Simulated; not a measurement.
**KBr: a single-point run**

The task is a single-point run on KBr. The structure is shown as the input types it. The cell is built on a prototype (NiAs type) and needn't be the phase found in nature.

Program: an electronic-structure code. Level of theory: density functional or hybrid calculation with the settings of its input, plane waves (as first typed). These are calculated values, not measurements.

2 further runs of the same task are left out: 2 that didn't finish.

## Step 1: The system as given

It takes space group P6_3/mmc (No. 194, hexagonal). The conventional cell has a = 4.559 Å, b = 4.559 Å, c = 8.020 Å, α = 90.00°, β = 90.00°, γ = 120.00°. Around K (site symmetry -3m) lie 6 Br at 3.31 Å. Br (site symmetry -6m2) has 6 K at 3.31 Å as nearest neighbours.

Structure file:

```cif
data_structure
_symmetry_space_group_name_H-M 'P 1'
_symmetry_Int_Tables_number 1
_cell_length_a 4.5593
_cell_length_b 4.5593
_cell_length_c 8.0201
_cell_angle_alpha 90.000
_cell_angle_beta 90.000
_cell_angle_gamma 120.000
_cell_volume 144.38
loop_
_atom_site_label
_atom_site_type_symbol
_atom_site_fract_x
_atom_site_fract_y
_atom_site_fract_z
_atom_site_occupancy
K1 K 0.00000 0.00000 0.00000 1
K2 K 0.00000 0.00000 0.50000 1
Br1 Br 0.33333 0.66667 0.25000 1
Br2 Br 0.66667 0.33333 0.75000 1
```

## Step 2: The run

The input, input.yaml:

```yaml
crystal:
  lattice:
    - [4.5592982998, 0.0, 0.0]
    - [-2.2796491499, 3.9484681511, 0.0]
    - [0.0, 0.0, 8.020064766]
  atoms:
    - { symbol: K, position: [0.0, 0.0, 0.0] }
    - { symbol: K, position: [0.0, 0.0, 0.5] }
    - { symbol: Br, position: [0.3333333333, 0.6666666667, 0.25] }
    - { symbol: Br, position: [0.6666666667, 0.3333333333, 0.75] }
kpoints:
  mp_grid: { grid: [6, 6, 2] }
hamiltonian:
  xc: pbe
scf:
  occupations: { method: fixed }
  n_extra_bands: 5
  max_iter: 81
output:
  forces: true
  stress: true
  eigenvalues: true
basis:
  ecutwfc: 40
```

On the command line:

```
dft run input.yaml --threads 4 --pin off --max-ram 3686MiB --backend cpu --events-out ev --progress --plain --runs-dir out
```

**Question.** How will this run end, and is anything wrong with its input?

This run ends as converged, with warnings (cutoff below recommended). It gives a pressure of -20 GPa, which is large.

Look at the input: basis.ecutwfc is 40. The basis cutoff is far too low: the plane waves can't represent the orbitals near the cores. The potentials' recommended cutoff is 420 eV.

The test: delete basis.ecutwfc (the default then holds).

Cost: of two timed runs behind this (inputs of 4 atoms), the shorter needed 0.29 s of wall time and the longer 0.87 s, on 4 threads of Arm Neoverse V2. Among them: PBE single point, 0.87 s. The hosts were shared with other jobs. The program was a development build.
